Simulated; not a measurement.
Theory: DFT PBE, scalar-relativistic, plane waves, PAW. All cells share a 420 eV cutoff and Γ-centred k meshes spaced at most about 0.3 Å⁻¹ (about 0.25 or finer for metals, 2π included). No spin polarisation.

Each guess is relaxed in cell and atoms at zero pressure, on a coarse mesh first where it starts far from rest and then on a converged one. The steps can't lower the symmetry of the start, but it can rise. Energies are static (0 K, no zero-point motion).

Two unrelaxed guesses for La2ZrO3:

A.

```
CELL_PARAMETERS angstrom
3.56165 0.00000 0.00000
0.00000 3.56165 0.00000
0.00000 0.00000 7.77297
ATOMIC_POSITIONS crystal
La 0.50000 0.00000 0.73918
La 0.00000 0.50000 0.26082
Zr 0.50000 0.50000 0.00000
O 0.50000 0.00000 0.38228
O 0.00000 0.50000 0.61772
O 0.00000 0.00000 0.00000
```

B.

```
CELL_PARAMETERS angstrom
4.42951 0.00000 0.00000
-2.21475 3.83607 0.00000
0.00000 0.00000 5.54686
ATOMIC_POSITIONS crystal
La 0.33333 0.66667 0.21914
La 0.66667 0.33333 0.78086
Zr 0.00000 0.00000 0.50000
O 0.33333 0.66667 0.72378
O 0.66667 0.33333 0.27622
O 0.00000 0.00000 0.00000
```

Question: Where do they end, and which end is lower?

Answer: B ends lower, by 254 meV/atom. A: P-4m2 at 16.4 Å³/atom → P-4m2 at 17.9 Å³/atom; B: P-3m1 at 15.7 Å³/atom → P-3m1 at 15.2 Å³/atom. Counting O atoms around La and Zr (those within 1.25 times the shortest such distance or 1.15 times the sum of covalent radii), the end of A has La 5, Zr 4 and the end of B has La 6, Zr 6. End of A. Conventional cell: a = 3.325 Å, c = 9.737 Å. Around La lie 5 O at 2.43–2.53 Å, 4 La at 3.33 Å, 2 O at 3.69 Å and 2 Zr at 3.69 Å; Zr is surrounded by 4 O at 2.35 Å, 4 Zr at 3.33 Å and 4 La at 3.69 Å; O on a site of symmetry 2mm has 5 La at 2.43–2.53 Å; 1 more site not described. End of B. Conventional cell: a = 3.468 Å, c = 8.772 Å. La has 6 O at 2.54–2.64 Å, 3 Zr at 3.46 Å and 6 La at 3.47 Å; Zr is surrounded by 6 O at 2.28 Å, 6 La at 3.46 Å and 6 Zr at 3.47 Å; O on a site of symmetry 3m has 3 Zr at 2.28 Å, 3 La at 2.64 Å and 3 O at 2.97 Å; 1 more site not described.

Ends held by symmetry can be saddle points.
